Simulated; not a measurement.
## PbS2 in the fluorite structure

Level of theory: DFT, PBE, scalar-relativistic, no spin polarisation; plane waves to 420 eV with PAW datasets, 6×6×6 k-mesh, Gaussian smearing of 0.05 eV. The datasets are the program's generated set soft_2.

```
CELL_PARAMETERS angstrom
0.00000 6.78203 6.78203
3.39102 0.00000 3.39102
3.39102 3.39102 0.00000
ATOMIC_POSITIONS crystal
Pb 0.00000 0.00000 0.00000
S 0.12500 0.25000 0.25000
S 0.37500 0.75000 0.75000
Pb 0.50000 0.00000 0.00000
S 0.62500 0.25000 0.25000
S 0.87500 0.75000 0.75000
```

This is a trial structure made by placing the elements on a prototype's sites, so it needn't be the stable form.

The cell above (space group Fm-3m at a tolerance of 0.05 Å) comes from a relaxation within its symmetry on a finer mesh. All atoms were then moved at random (spread 0.10 Å) and the cell was relaxed without symmetry.

Problem. Is the structure a local minimum under this test?

Solution. It doesn't stay. The energy falls by 459.7 meV/atom and the symmetry goes from Fm-3m to C2/m (No. 12, tolerance 0.05 Å), with a volume change of 2.8 %. It stays metallic.

The relaxed cell:

```xyz
6
Lattice="-0.5851 6.9130 5.8061 3.8432 -0.6710 3.2815 3.1635 3.1552 0.0087" Properties=species:S:1:pos:R:3 pbc="T T T"
Pb   -0.5145    0.5136   -0.2534
S     1.6606    1.4954    1.3065
S     5.0214    4.4835    4.9165
Pb    0.1900    2.9810    3.1866
S     1.1318    5.2047    5.1443
S     4.9655    7.6870    6.8846
```

Conventional cell at that tolerance: a = 9.15 Å, b = 4.47 Å, c = 7.86 Å, α = 90.00°, β = 93.30°, γ = 90.00°.

(step (a selection, trial steps included), E − E(end) (meV/atom)): (1, 466.6), (2, 446.1), (4, 287.0), (5, 163.5), (7, 115.8), (8, 78.7), (9, 47.2), (11, 11.8), (12, 9.7), (13, 6.7), (15, 4.9), (16, 4.5), (18, 0.0), (19, 0.0)

No spin–orbit coupling, a notable omission for heavy elements. The k-mesh is coarse, so small energy differences aren't converged.

Wall-clock times with 6 atoms in the input, where recorded: PBE single point, 3.7 s; PBE cell relaxation, 8.2 min. They ran on 2 threads of Arm Neoverse V2. Launch command: `dft run input.yaml --threads 2 --pin off --max-ram 2662MiB --backend cpu --events-out ev --progress --plain --runs-dir out`. The times give a sense of scale, and aren't a controlled comparison. The hosts were shared, and the program was a development build.
